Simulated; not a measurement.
## Structure relaxation of HfCl

All numbers below come from DFT PBE, scalar-relativistic, plane waves, PAW. Cutoff 420 eV, Γ-centred k mesh, Gaussian smearing, no spin polarisation in the final step.

The start is a random cell of HfCl with space group Fmmm (No. 69), drawn with lower limits on the distances.

```
CELL_PARAMETERS angstrom
0.00000 3.71125 5.13922
2.88457 0.00000 5.13922
2.88457 3.71125 0.00000
ATOMIC_POSITIONS crystal
Hf 0.66667 0.33333 0.33333
Hf 0.33333 0.66667 0.66667
Cl 0.25000 0.75000 0.25000
Cl 0.75000 0.25000 0.75000
```

Cell and atoms relax at zero pressure; the relaxation can't lower the symmetry of the start. After a coarse first stage the cell is made exact in the group found at 0.06 Å.

The zero of energy is the elements' standard structures at the same level (Cl₂ as a molecule); no fitted shifts are applied.

(1) What does it relax into?

(2) What are its volume, energy, density and gap?

Results:

(1) It ends in Pmmm (No. 47). Conventional cell: a = 3.033 Å, b = 3.146 Å, c = 4.403 Å. Around Hf lie 4 Cl at 2.67 Å and 4 Hf at 3.03–3.15 Å; Cl is coordinated by 4 Hf at 2.67 Å and 4 Cl at 3.03–3.15 Å.

```cif
data_structure
_symmetry_space_group_name_H-M 'Pmmm'
_symmetry_Int_Tables_number 47
_cell_length_a 3.0331
_cell_length_b 3.1458
_cell_length_c 4.4031
_cell_angle_alpha 90.000
_cell_angle_beta 90.000
_cell_angle_gamma 90.000
_cell_volume 42.01
loop_
_atom_site_label
_atom_site_type_symbol
_atom_site_symmetry_multiplicity
_atom_site_Wyckoff_symbol
_atom_site_fract_x
_atom_site_fract_y
_atom_site_fract_z
_atom_site_occupancy
Hf1 Hf 1 b 0.50000 0.00000 0.00000 1
Cl1 Cl 1 c 0.00000 0.00000 0.50000 1
```

(2) The volume per atom is 21.01 Å³ and the density is 8.46 g/cm³. The energy over the elements is -0.39 eV/atom and the gap on the 18×18×12 mesh is 0 eV (a metal).

The final run used a 18×18×12 mesh on its 2-atom cell and 0.10 eV smearing. The k mesh leaves about 4 meV/atom of noise in metals. Spin–orbit coupling is left out. A structure relaxed within its symmetry needn't be a true minimum.

Cost: 2 runs of about 5 core-minutes in all, on Intel Xeon Platinum 8259CL (Skylake/Cascade Lake) (shared hosts).